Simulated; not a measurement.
# GaP: the cell at several levels of theory

One table from this session's results is given with a row withheld; the runs are named, their logs left out.

Code: an electronic-structure code. PAW datasets, plane waves, zero pressure. Values at 0 K without nuclear motion; spin polarisation is off, and the phase may be a hypothetical one.

## Starting point

In-plane lattice: a = 3.676 Å, b = 3.676 Å, γ = 120.0°; thickness between the outer nuclei 0.40 Å. Ga has 3 P at 2.16 Å; P has 3 Ga at 2.16 Å.

Coordinates:

```
Ga P
1.0
     3.67625    0.00000    0.00000
    -1.83812    3.18372    0.00000
     0.00000    0.00000   16.00000
Ga P
1 1
Direct
  0.33333 0.66667 0.50000
  0.66667 0.33333 0.52500
```
The sheet repeats along a and b alone.

The first run:

The input, input.yaml:

```yaml
crystal:
  lattice:
    - [3.6762470432, 0.0, 0.0]
    - [-1.8381235216, 3.18372333, 0.0]
    - [0.0, 0.0, 16.0]
  atoms:
    - { symbol: Ga, position: [0.3333333333, 0.6666666667, 0.5] }
    - { symbol: P, position: [0.6666666667, 0.3333333333, 0.525] }
  periodic: [true, true, false]
kpoints:
  mp_grid: { grid: [12, 12, 1] }
hamiltonian:
  xc: pbe
scf:
  occupations: { method: fermi_dirac, width: 0.02 }
relax:
  f_tol: 0.005
  cell: {}
output:
  write_density: true
  write_potential: true
  elf: true
  volumetric_format: npy
```

Steps of the session up to this table: PBE: cell and atoms; Relaxation with r2SCAN; PBEsol: cell and atoms; Relaxation with LDA; Relaxing with HSE06.

One of the session's tables, all rows but one given; the rest of the session is left out.

```
 level  a (Å)  area (Å²/atom)
   PBE      ?               ?
r2SCAN  3.869           6.482
PBEsol  3.858           6.445
   LDA  3.826           6.340
 HSE06  3.884           6.533
```

**Question.** Estimate the row for PBE.

The run gave: a (Å): 3.896; area (Å²/atom): 6.573. In the column «a (Å)» it is the highest.

The area runs from LDA (least) to PBE (most), a spread of 3.7 %, or 1.8 % in length if all axes shared it alike. The meshes differ: PBE 12×12×1, r2SCAN 12×12×1, PBEsol 12×12×1, LDA 12×12×1, HSE06 6×6×1.

Caveats from the session: Warnings in the runs' records: band table not solved further, slab cell height set.

Wall-clock times with 2 atoms in the input: PBE relaxation, 5.8 s; LDA relaxation, 6 s; PBEsol relaxation, 6.6 s; r2SCAN relaxation, 9.9 s; HSE06 relaxation, 64 s. They ran on one NVIDIA H100 GPU, with 2 threads of AMD EPYC 7R13 (Zen 3). Each time covers all that its run computed. The hosts were shared, and the program was a development build.
